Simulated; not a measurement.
Method: DFT PBE, scalar-relativistic, plane waves, PAW, and for the lanthanide a 4f-in-core norm-conserving potential. All cells share a 690 eV cutoff and Γ-centred k meshes spaced about 0.3 Å⁻¹ or finer (0.25 for metals, 2π included). No spin polarisation.

This relaxed Ba2Ho3Te cell comes from a structure search over trial cells.

```
CELL_PARAMETERS angstrom
5.52282 0.00000 0.00000
-2.76141 4.78290 0.00000
0.00000 0.00000 9.85793
ATOMIC_POSITIONS crystal
Ba 0.66667 0.33333 0.82757
Ba 0.33333 0.66667 0.17243
Ho 0.66667 0.33333 0.43696
Ho 0.33333 0.66667 0.56303
Ho 0.00000 0.00000 0.50000
Te 0.00000 0.00000 0.00000
```

Wave vectors count in units of this cell's reciprocal vectors.

Problem. Is this structure dynamically stable?

Solution. It is unstable on this q mesh. The phonons on a 2×2×1 q mesh of the computed 6-atom cell go imaginary, to 29i cm⁻¹ at q = (0.00, -0.50, 0.00). (Phonon run: 6×6×4 k mesh, Gaussian smearing of 0.10 eV.) A kick in a repeat of the cell lowered it by 123 meV/atom on a coarse mesh, into P2_1/m, which no converged run confirmed. The optical modes at Γ run from 34 to 115 cm⁻¹, and the highest mode on the mesh lies at 126 cm⁻¹. Ba has 3 Te at 3.61 Å, 1 Ho at 3.85 Å, 3 Ho at 4.12 Å, 3 Ho at 4.54 Å and 3 Ba at 4.66 Å; Ho on a site of symmetry 3m has 6 Ho at 3.25–3.42 Å, 1 Ba at 3.85 Å and 3 Ba at 4.12 Å; Ho on a site of symmetry -3m has 6 Ho at 3.25 Å and 6 Ba at 4.54 Å; around Te lie 6 Ba at 3.61 Å.

Spin–orbit coupling, which can matter for Te, is left out. Phonons of metals hang on the k mesh and the smearing.

The lanthanide is trivalent by construction, without f bands, f moments or other valences.

Wall times, where recorded: PBE cell relaxation (6 atoms), 4.1 min on one thread; PBE phonon run, 12 min on 3 threads. They ran on Arm Neoverse V2. Launch command of the longer: `dft run input.yaml --threads 3 --pin off --max-ram 8448MiB --backend cpu --events-out ev --progress --plain --runs-dir out`. The times give a sense of scale, and aren't a controlled comparison. The hosts were shared with other jobs. The program was a development build.
